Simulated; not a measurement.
All numbers below come from an electronic-structure code, DFT PBE, scalar-relativistic, plane waves, PAW. Settings: cutoff 420 eV, Γ-centred meshes spaced at most about 0.3 Å⁻¹, and about 0.25 Å⁻¹ or finer for metals (2π included), Gaussian smearing. No spin polarisation in the final relaxations.

Temperature and zero-point effects are left out. All come from trial cells, and lower structures may exist.

Task: Order these relaxed structures of ZnCd4S by energy, lowest first, with the energy over the lowest of them.
A. Space group F-43m (No. 216), cubic, a = 8.199 Å. Zn has 12 Cd at 3.40 Å and 4 S at 3.55 Å; Cd has 6 Cd at 2.90 Å, 3 Zn at 3.40 Å and 3 S at 3.40 Å; S is surrounded by 12 Cd at 3.40 Å and 4 Zn at 3.55 Å.
B. Space group P4/mmm (No. 123), tetragonal, a = 4.451 Å, c = 7.173 Å. Zn has 8 Cd at 2.78 Å; Cd has 2 Zn at 2.78 Å, 2 S at 2.94 Å and 5 Cd at 3.15–3.33 Å; S is surrounded by 8 Cd at 2.94 Å.

Result: B (0 meV/atom), A (299 meV/atom). Forms: B P4/mmm; A F-43m. Counting Cd or Zn atoms around S (for each partner element, those within 1.25 times its shortest distance or 1.15 times the sum of covalent radii, where it is the nearest in units of that sum or under 1.3; the shortest distance is added where it exceeds 1.18 times the sum of covalent radii): B has S 8 from 2.9 Å; A has S 12 from 3.4 Å.

A magnetic state wasn't ruled out in cells without spin, among them F-43m. Cells relaxed within their symmetry can be saddle points. Some structure types and database cells were kept out of the candidates from the start, so a known form may be missing.

Of two of the runs behind this (PBE cell relaxation; inputs of 6 atoms), the shorter needed 1.9 min of wall time and the longer 2.2 min, on one thread of Arm Neoverse V1. Launch command: `dft run input.yaml --threads 1 --pin off --max-ram 2560MiB --backend cpu --events-out ev --progress --plain --runs-dir out`. The hosts were shared, so the times are rough. The program was a development build.
